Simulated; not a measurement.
Level of theory: DFT PBE, scalar-relativistic, plane waves, PAW, and for the lanthanide a 4f-in-core norm-conserving potential. All cells share a 630 eV cutoff and Γ-centred k meshes spaced at most about 0.3 Å⁻¹ (about 0.25 or finer for metals, 2π included). No spin polarisation.

Each guess is relaxed in cell and atoms at zero pressure, on a coarse mesh first where it starts far from rest and then on a converged one. The steps can't lower the symmetry of the start, but it can rise. Energies are static (0 K, no zero-point motion).

Two unrelaxed guesses for RbDyH4:

Guess 1.

```cif
data_structure
_symmetry_space_group_name_H-M 'Cmmm'
_symmetry_Int_Tables_number 65
_cell_length_a 5.2780
_cell_length_b 6.2419
_cell_length_c 5.2734
_cell_angle_alpha 90.000
_cell_angle_beta 90.000
_cell_angle_gamma 90.000
_cell_volume 173.73
loop_
_atom_site_label
_atom_site_type_symbol
_atom_site_symmetry_multiplicity
_atom_site_Wyckoff_symbol
_atom_site_fract_x
_atom_site_fract_y
_atom_site_fract_z
_atom_site_occupancy
Rb1 Rb 2 a 0.00000 0.00000 0.00000 1
Dy1 Dy 2 c 0.50000 0.00000 0.50000 1
H1 H 4 i 0.50000 0.89892 0.00000 1
H2 H 4 j 0.50000 0.39959 0.50000 1
```

Guess 2.

```cif
data_structure
_symmetry_space_group_name_H-M 'Cmmm'
_symmetry_Int_Tables_number 65
_cell_length_a 5.4103
_cell_length_b 8.6817
_cell_length_c 4.1617
_cell_angle_alpha 90.000
_cell_angle_beta 90.000
_cell_angle_gamma 90.000
_cell_volume 195.48
loop_
_atom_site_label
_atom_site_type_symbol
_atom_site_symmetry_multiplicity
_atom_site_Wyckoff_symbol
_atom_site_fract_x
_atom_site_fract_y
_atom_site_fract_z
_atom_site_occupancy
Rb1 Rb 2 c 0.50000 0.00000 0.50000 1
Dy1 Dy 2 a 0.00000 0.00000 0.00000 1
H1 H 4 i 0.50000 0.15807 0.00000 1
H2 H 4 f 0.25000 0.75000 0.50000 1
```

Question: Which guess leads to the lower structure, and by how much?

Answer: Guess 1 ends lower, by 0.39 eV/atom. Guess 1: Cmmm at 14.5 Å³/atom → Cmmm at 12.9 Å³/atom; Guess 2: Cmmm at 16.3 Å³/atom → Cmmm at 17.7 Å³/atom. Counting H atoms around Dy and Rb (those within 1.25 times the shortest such distance or 1.15 times the sum of covalent radii, 1.27 where that leaves under three; a plus sign parts nearer from farther groups), the end of guess 1 has Rb 10, Dy 6+4 and the end of guess 2 has Rb 8, Dy 2. End of guess 1. Conventional cell: a = 4.903 Å, b = 7.097 Å, c = 4.462 Å. Rb has 10 H at 2.56–2.64 Å, 4 Dy at 3.31 Å, 8 H at 4.03 Å and 4 Dy at 4.19 Å; Dy has 2 H at 2.29 Å, 4 H at 2.44 Å, 4 H at 2.76 Å, 4 Rb at 3.31 Å, 4 Rb at 4.19 Å and 8 H at 4.19 Å; H on its first site is surrounded by 1 H at 1.96 Å, 2 Dy at 2.44 Å, 3 Rb at 2.57–2.64 Å and 2 H at 2.59 Å; 1 more site not described. End of guess 2. Conventional cell: a = 7.134 Å, b = 7.338 Å, c = 4.053 Å. Around Rb lie 8 H at 2.55–2.56 Å, 2 Rb at 4.05 Å and 8 Dy at 4.10–4.19 Å; around Dy lie 2 H at 2.03 Å, 8 H at 3.26 Å, 4 H at 3.98 Å, 2 Dy at 4.05 Å and 8 Rb at 4.10–4.19 Å; around H on a site of symmetry 2mm lie 1 Dy at 2.03 Å, 2 Rb at 2.55 Å and 4 H at 2.74 Å; 1 more site not described.

Ends held by symmetry can be saddle points. Even the lowest of the cells shown lies +0.05 eV/atom against the elements. With hydrogen, zero-point motion can shift such differences by 10 meV/atom or more. Some types were kept out of the candidates beforehand, so the set may lack a known form.

The lanthanide is trivalent by construction, without f bands, f moments or other valences. The reference runs of the other elements, and any phases without the lanthanide, used 420 eV, which shifts energies against them by under 10 meV/atom. The lanthanide's reference is the lowest of its hcp, dhcp and fcc cells.
